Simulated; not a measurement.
# A trial form of Tl3Hg3Mo

Computed with DFT PBE, scalar-relativistic, plane waves, PAW. Cutoff 420 eV, Gaussian smearing, Γ-centred meshes. Cell and atoms relax first on a coarse mesh and then on a finer one. In between, the cell is made exact in the group found at 0.06 Å. In metals the finer mesh still leaves noise of several meV/atom or more. The steps can't lower the symmetry of their start. Collinear spin is switched on along the way, since trial moments persisted in a coarse test.

The guess for Tl3Hg3Mo was made by a generator: random cell by space group and Wyckoff sites (Pm-3m, No. 221). Its size is a rough estimate.

```yaml
crystal:
  lattice:
    - [6.11971, 0.00000, 0.00000]
    - [0.00000, 6.11971, 0.00000]
    - [0.00000, 0.00000, 6.11971]
  atoms:
    - { symbol: Tl, position: [0.00000, 0.50000, 0.50000] }
    - { symbol: Tl, position: [0.50000, 0.00000, 0.50000] }
    - { symbol: Tl, position: [0.50000, 0.50000, 0.00000] }
    - { symbol: Hg, position: [0.50000, 0.00000, 0.00000] }
    - { symbol: Hg, position: [0.00000, 0.50000, 0.00000] }
    - { symbol: Hg, position: [0.00000, 0.00000, 0.50000] }
    - { symbol: Mo, position: [0.50000, 0.50000, 0.50000] }
```

Formation energies are uncorrected and refer to the elements' standard structures at the same level. The references include crystalline Hg.

**Question.** Describe the relaxed structure.

**Answer.** The symmetry stays Pm-3m (No. 221). The volume per atom shrinks by 3.5 %, from 32.7 to 31.6 Å³. The shortest distance goes from 3.06 Å (Tl–Hg and Tl–Mo) to 3.02 Å (Tl–Hg and Tl–Mo). Conventional cell: a = 6.047 Å. Tl has 2 Mo at 3.02 Å and 4 Hg at 3.02 Å; Hg is surrounded by 4 Tl at 3.02 Å; Mo is surrounded by 6 Tl at 3.02 Å.

```cif
data_structure
_symmetry_space_group_name_H-M 'Pm-3m'
_symmetry_Int_Tables_number 221
_cell_length_a 6.0467
_cell_length_b 6.0467
_cell_length_c 6.0467
_cell_angle_alpha 90.000
_cell_angle_beta 90.000
_cell_angle_gamma 90.000
_cell_volume 221.08
loop_
_atom_site_label
_atom_site_type_symbol
_atom_site_symmetry_multiplicity
_atom_site_Wyckoff_symbol
_atom_site_fract_x
_atom_site_fract_y
_atom_site_fract_z
_atom_site_occupancy
Tl1 Tl 3 c 0.00000 0.50000 0.50000 1
Hg1 Hg 3 d 0.50000 0.00000 0.00000 1
Mo1 Mo 1 b 0.50000 0.50000 0.50000 1
```

**Question.** How does it come out in energy, and is it a metal?

**Answer.** The energy over the elements is +0.53 eV/atom, the gap on the 6×6×6 mesh of the 7-atom cell is 0 eV (a metal) and the net moment per atom is 0.40 μB. The moment by site is Mo 2.3 μB.

A positive value: parting into the elements would lower its energy.

The last run used collinear spin and Gaussian smearing of 0.10 eV. Spin–orbit coupling, which can matter for Hg and Tl, is left out. Another magnetic order may lie lower. A structure relaxed within its symmetry needn't be a true minimum. Site moments count only spheres around the atoms; the net moment includes the space between them.

Wall-clock times with 7 atoms in the input, where recorded: PBE single point (2 runs), 20 to 56 s each; PBE cell relaxation (2 runs), 67 s to 5.4 min each. They ran on one thread of Intel Xeon at 2.5 GHz (Skylake/Cascade Lake). Launch command: `dft run input.yaml --threads 1 --pin off --max-ram 2560MiB --backend cpu --events-out ev --progress --plain --runs-dir out`. The times give a sense of scale, and aren't a controlled comparison. The hosts were shared, so the times are rough. The program was a development build.
